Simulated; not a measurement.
**Si2Sn: from a guess to a relaxed structure**

The calculation used DFT PBE, scalar-relativistic, plane waves, PAW. Cutoff 420 eV, Gaussian smearing, Γ-centred meshes. Cell and atoms relax first on a coarse mesh, the cell is then made exact in the group found at 0.06 to 0.08 Å, and last on a converged mesh; the steps can't lower the symmetry of their start. No spin polarisation.

This trial cell of Si2Sn was written down by chemical analogy (P-3m1, No. 164). Its size is a guess.

```
Si Sn
1.0
     4.09000    0.00000    0.00000
    -2.04500    3.54204    0.00000
     0.00000    0.00000   10.02000
Si Sn
4 2
Cartesian
  0.0000 2.3614 5.4278
  2.0450 1.1807 4.5922
  2.0450 1.1807 2.0872
  0.0000 2.3614 7.9328
  0.0000 0.0000 1.2525
  0.0000 0.0000 8.7675
```

Energies over the elements count from the elements' standard structures at the same level, with no fitted energy shifts. The references include grey tin.

Question: Describe the relaxed structure.

Answer: The symmetry stays P-3m1 (No. 164). The volume per atom grows by 4.5 %, from 24.2 to 25.3 Å³. The shortest distance goes from 2.50 Å (Si–Sn, Si–Si and Sn–Sn) to 2.36 Å (Si–Si). Conventional cell: a = 4.149 Å, c = 10.173 Å. Si on its first site is surrounded by 4 Si at 2.36–2.50 Å; Si on its second site has 1 Si at 2.36 Å and 3 Sn at 2.57 Å; Sn is surrounded by 3 Si at 2.57 Å and 1 Sn at 2.85 Å.

```
CELL_PARAMETERS angstrom
4.14871 0.00000 0.00000
-2.07435 3.59289 0.00000
0.00000 0.00000 10.17278
ATOMIC_POSITIONS crystal
Si 0.33333 0.66667 0.53463
Si 0.66667 0.33333 0.46537
Si 0.66667 0.33333 0.23313
Si 0.33333 0.66667 0.76687
Sn 0.00000 0.00000 0.14027
Sn 0.00000 0.00000 0.85973
```

Question: How does it come out in energy, and is it a metal?

Answer: The formation energy is +0.13 eV/atom and the gap on the 12×12×4 mesh of the 6-atom cell is 0 eV (the bands meet within 0.015 eV).

It can't be a ground state, since the elements alone are lower.

The last run used Gaussian smearing of 0.10 eV. The zero gap may come from the functional, which often closes small gaps. A later test with randomly moved atoms came back to the same energy, though modes that don't fit the test's cell weren't probed.

Timing: of two of the runs behind this (PBE cell relaxation; inputs of 6 atoms), the shorter took 11 s of wall time and the longer 54 s, on one thread of Intel Xeon Platinum 8488C (Sapphire Rapids). Launch command: `dft run input.yaml --threads 1 --pin off --max-ram 2560MiB --backend cpu --events-out ev --progress --plain --runs-dir out`. The hosts were shared, and the program was a development build.
